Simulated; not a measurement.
LaP in the zincblende structure, relaxed with r2SCAN in a plane-wave code. Space group F-43m (No. 216), cubic; a = 6.633 Å in the conventional setting, 36.48 Å³ an atom. Around La lie 4 P at 2.87 Å; around P lie 4 La at 2.87 Å.

The axes x, y and z are those of this cell:
```
CELL_PARAMETERS angstrom
0.00000 3.31641 3.31641
3.31641 0.00000 3.31641
3.31641 3.31641 0.00000
ATOMIC_POSITIONS crystal
La 0.00000 0.00000 0.00000
P 0.25000 0.25000 0.25000
```

Unstrained: With PBE the gap is 1.528 eV and direct, at W. With r2SCAN the gap is 1.736 eV and direct, at W. HSE06 gives a direct gap of 2.107 eV at W. Meshes: PBE 6×6×6, r2SCAN 6×6×6, HSE06 4×4×4. Strains are changes of length per length, and xy shears are angles. After each strain the atoms were relaxed again with r2SCAN within the symmetry that the strain leaves, so tilts or polar shifts that break it weren't tested; points keep the names that they have in the unstrained zone. Simulation only: spin-unpolarised, and no claim that this is the phase found in nature.

Q: Apply xy shear, engineering strain (angle) -1.13 %. How far does the gap move, against the unstrained cell?

A: PBE: the gap goes from 1.528 to 1.524 eV (-0.004 eV); least and direct gap lie within 0.04 eV, so its kind isn't settled. r2SCAN: the gap goes from 1.736 to 1.736 eV (0.000 eV). HSE06: the gap goes from 2.107 to 2.107 eV (0.000 eV). The r2SCAN energy rises by 0.2 meV an atom.

Q: Apply isotropic +3.35 % on every length. How far does the gap move, against the unstrained cell?

A: PBE: the gap goes from 1.528 to 1.580 eV (+0.052 eV). r2SCAN: the gap goes from 1.736 to 1.792 eV (+0.056 eV). HSE06: the gap goes from 2.107 to 2.174 eV (+0.067 eV). The r2SCAN energy rises by 51.0 meV an atom.

Q: Apply biaxial -0.31 % in x and y, z held. How far does the gap move, against the unstrained cell?

A: PBE: the gap goes from 1.528 to 1.516 eV (-0.012 eV); least and direct gap lie within 0.04 eV, so its kind isn't settled. r2SCAN: the gap goes from 1.736 to 1.727 eV (-0.009 eV). HSE06: the gap goes from 2.107 to 2.097 eV (-0.010 eV); the edges go from W to (0.255, -1/2, -0.245). The r2SCAN energy rises by 0.2 meV an atom.

The runs are scalar-relativistic, without spin-orbit coupling.

Where an edge lies off the special points, it is a point of the mesh or the k point where a search put PBE's edge or least direct gap, reused for the other functionals, whose own edges may lie a little apart.

Coordinates of k points refer to the reciprocal vectors of the primitive cell of the runs.

The meshes of the hybrids are coarse, so their gaps aren't converged to the digits shown.

Wall time of the runs with 2 atoms in the input: PBE single point (4 runs), 0.88 to 1.7 s each; r2SCAN single point (4 runs), 1.9 to 3.9 s each; HSE06 single point (4 runs), 22 to 26 s each. They ran on 4 threads of Arm Neoverse V1 (where recorded). Launch command of the longest: `dft run input.yaml --threads 4 --pin off --max-ram 3686MiB --backend cpu --events-out ev --progress --plain --runs-dir out`. The times give a sense of scale, and aren't a controlled comparison. Some hosts were shared with other jobs. The program was a development build.
